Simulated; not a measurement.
Method: DFT PBE, scalar-relativistic, plane waves, PAW. All cells share a 420 eV cutoff and Γ-centred k meshes spaced at most about 0.3 Å⁻¹ (about 0.25 or finer for metals, 2π included). No spin polarisation in the final relaxations.

Each of these unrelaxed guesses is relaxed in cell and atoms within its symmetry. A guess keeps its type if space group and coordination stay and the shape of the cell changes little (axis ratios within about 15 %, angles within 6°); the volume may change.

1. TaH3Br

Space group P3m1 (No. 156). a = 4.067 Å, b = 4.067 Å, c = 6.417 Å, α = 90.00°, β = 90.00°, γ = 120.00°
| atom | site | symmetry | x | y | z |
| --- | --- | --- | --- | --- | --- |
| Ta | 1b | 3m. | 0.3333 | 0.6667 | 0.7796 |
| H | 1a | 3m. | 0.0000 | 0.0000 | 0.0045 |
| H | 1b | 3m. | 0.3333 | 0.6667 | 0.3649 |
| H | 1c | 3m. | 0.6667 | 0.3333 | 0.6259 |
| Br | 1c | 3m. | 0.6667 | 0.3333 | 0.2251 |

2. PdPtSe2

Space group I4/mcm (No. 140). a = 7.521 Å, b = 7.521 Å, c = 5.993 Å, α = 90.00°, β = 90.00°, γ = 90.00°
```tsv
atom	site	symmetry	x	y	z
Pd	4a	422	0.0000	0.0000	0.7500
Pt	4b	-42m	0.0000	0.5000	0.7500
Se	8h	m.2m	0.1570	0.6570	0.5000
```

3. CaGe2N3

Space group P6/mmm (No. 191). a = 5.617 Å, b = 5.617 Å, c = 3.194 Å, α = 90.00°, β = 90.00°, γ = 120.00°
| atom | site | symmetry | x | y | z |
| --- | --- | --- | --- | --- | --- |
| Ca | 1a | 6/mmm | 0.0000 | 0.0000 | 0.0000 |
| Ge | 2c | -6m2 | 0.3333 | 0.6667 | 0.0000 |
| N | 3g | mmm | 0.5000 | 0.0000 | 0.5000 |

Q: Which guesses survive the relaxation?

A: Guess 3 keeps its type.

```json
{"guess": "1", "kept": "no", "start group": "P3m1", "end group": "P3m1", "V start (Å³/atom)": "18.4", "V end": "12.4", "b/a and c/a, end over start": "1.00, 1.23", "nearest neighbours start": "Br 7, H 6/7, Ta 7", "nearest neighbours end": "Br 7, H 1/6/9, Ta 4"}
{"guess": "2", "kept": "no", "start group": "I4/mcm", "end group": "I4/mcm", "V start (Å³/atom)": "21.2", "V end": "17.5", "b/a and c/a, end over start": "1.00, 1.30", "nearest neighbours start": "Pd 10, Pt 4, Se 2", "nearest neighbours end": "Pd 12, Pt 4, Se 6"}
{"guess": "3", "kept": "yes", "start group": "P6/mmm", "end group": "P6/mmm", "V start (Å³/atom)": "14.5", "V end": "12.1", "b/a and c/a, end over start": "1.00, 0.89", "nearest neighbours start": "Ca 20, Ge 6, N 4", "nearest neighbours end": "Ca 20, Ge 6, N 4"}
```

Neighbours count within 15 % of an atom's shortest distance; end groups are read at 0.02 Å (0.05 Å in metals).

No dispersion correction is applied, so the spacing and binding between layers, chains or molecules are poorly described (TaH3Br P3m1). Spin–orbit coupling, which can matter for Pt and Ta, is left out. In CaGe2N3 P6/mmm an odd number of electrons in the primitive cell allows no gap without spin; a larger cell or a magnetic state could open one. A magnetic state wasn't ruled out in cells without spin, among them TaH3Br P3m1. Cells relaxed within their symmetry can be saddle points.

In counts of neighbours, a slash parts the counts of unlike sites.

Timing: 3 of the runs behind this (PBE cell relaxation; inputs of 5 to 8 atoms) took 98 s to 11 min of wall time each, on one thread of various Arm Neoverse and Intel Xeon processors. Launch command: `dft run input.yaml --threads 1 --pin off --max-ram 2560MiB --backend cpu --events-out ev --progress --plain --runs-dir out`. The hosts were shared, so the times are rough. The program was a development build.
